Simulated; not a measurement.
## 7 guesses for Ge and where they end

These are results of DFT PBE, scalar-relativistic, plane waves, PAW, not measurements. Settings: cutoff 420 eV, Γ-centred meshes spaced at most about 0.3 Å⁻¹, and about 0.25 Å⁻¹ or finer for metals (2π included), Gaussian smearing. No spin polarisation in the final relaxations.

Each guess was relaxed in cell and atoms at zero pressure, within the symmetry of its start. These are static total energies at zero pressure. Coordination counts all near atoms (those within 1.25 times the shortest such distance or 1.15 times the sum of covalent radii; a plus sign parts nearer from farther groups; the shortest distance is added where it is long for a bond; a slash parts the counts of unlike sites).

```
guess                           made from  start group  V start (Å³/atom)             end group  V end (Å³/atom)  coordination at the end  gap on mesh (eV)  E over the lowest end (meV/atom)
    1      4-connected net of one element         Pmma               20.3                     ?                ?                        ?                 ?                                 ?
    2      4-connected net of one element       I4_122               18.6                I4_122             21.9                 Ge 4/4+2                 0                               251
    3      4-connected net of one element       I4/mmm               22.2                I4/mmm             25.3                     Ge 4                 0                                29
    4  4-, 6-connected net of one element         C2/c               16.2                  C2/c             20.7                   Ge 5/6                 0                               222
    5  3-, 4-connected net of one element        P-4n2               22.3                 P-4n2             20.7                 Ge 5/6+4                 0                               240
    6      4-connected net of one element         Cmmm               21.7                  Cmmm             24.5                     Ge 4              0.02                                 0
    7      4-connected net of one element       I4_122               21.0  Pm-3m (simple cubic)             19.9                     Ge 6                 0                               193
```

Guess 1 as it starts:

```
CELL_PARAMETERS angstrom
19.11265 0.00000 0.00000
0.00000 3.48544 0.00000
0.00000 0.00000 3.66063
ATOMIC_POSITIONS crystal
Ge 0.91492 0.50000 0.88840
Ge 0.25000 0.00000 0.64374
Ge 0.58508 0.50000 0.88840
Ge 0.75000 0.00000 0.35626
Ge 0.41492 0.50000 0.11160
Ge 0.08508 0.50000 0.11160
Ge 0.00000 0.00000 0.00000
Ge 0.83180 0.00000 0.81668
Ge 0.66820 0.00000 0.81668
Ge 0.50000 0.00000 0.00000
Ge 0.33180 0.00000 0.18332
Ge 0.16820 0.00000 0.18332
```

Problem. Fill in the missing row: what does this guess relax into, and where does it rank?

Solution. It ends in space group Pmmm (No. 47), with a = 2.849 Å, b = 3.728 Å, c = 11.158 Å, 19.7 Å³/atom and no gap. It lies 252 meV/atom over the lowest end, within the noise of guess 2 and so the highest of the set. Counting all near atoms, this end has Ge 6/8/10 from 2.8 Å and the lowest (guess 6) has Ge 4.

```yaml
crystal:
  lattice:
    - [2.84897, 0.00000, 0.00000]
    - [0.00000, 3.72751, 0.00000]
    - [0.00000, 0.00000, 11.15765]
  atoms:
    - { symbol: Ge, position: [0.50000, 0.50000, 0.83307] }
    - { symbol: Ge, position: [0.00000, 0.50000, 0.50000] }
    - { symbol: Ge, position: [0.50000, 0.50000, 0.16693] }
    - { symbol: Ge, position: [0.00000, 0.00000, 0.00000] }
    - { symbol: Ge, position: [0.00000, 0.00000, 0.67604] }
    - { symbol: Ge, position: [0.00000, 0.00000, 0.32396] }
```

The k mesh leaves some 4 meV/atom of noise in the energy of each metallic cell. The zero gap of I4/mmm may come from the functional, which often closes small gaps. With atoms moved at random, I4/mmm came back. Other cells relaxed within their symmetry can be saddle points. The part of the Crystallography Open Database at hand lists Ge in space groups No. 64, 96, 227; no cell shown has one of them. Some structure types and database cells were kept out of the candidates from the start, so a known form may be missing.

The two ends in which every atom keeps four neighbours, Cmmm and I4/mmm, are the most open and lie far below the rest. This fits germanium's preference for directed, two-electron sp³ bonds: four of them use all the valence electrons and fill the bonding states. With more neighbours the same electrons are spread over longer, weaker bonds, and the packing gain does not make up for the loss at zero pressure.

Coordination and density do not give the whole order, however. Simple cubic, at 193 meV/atom, lies below the less dense guesses 2, 4 and 5, and guess 2 is among the highest despite its partly fourfold sites. This suggests that strained angles and uneven bonds cost as much as extra neighbours do. Starting from a four-connected net is thus no guarantee of a tetrahedral end.

Cmmm is only the lowest of this set, since germanium's ground state at ambient pressure is diamond-type. The small volumes of the dense ends would favour them under compression, but the energies here do not establish a transition or its pressure.

Timing: 7 of the runs behind this (PBE cell relaxation) needed 19 s to 30 min of wall time each (median 3.8 min), on one thread of Arm Neoverse N1 or Arm Neoverse V1. Launch command: `dft run input.yaml --threads 1 --pin off --max-ram 2560MiB --backend cpu --events-out ev --progress --plain --runs-dir out`. The hosts were shared, so the times are rough. The program was a development build.
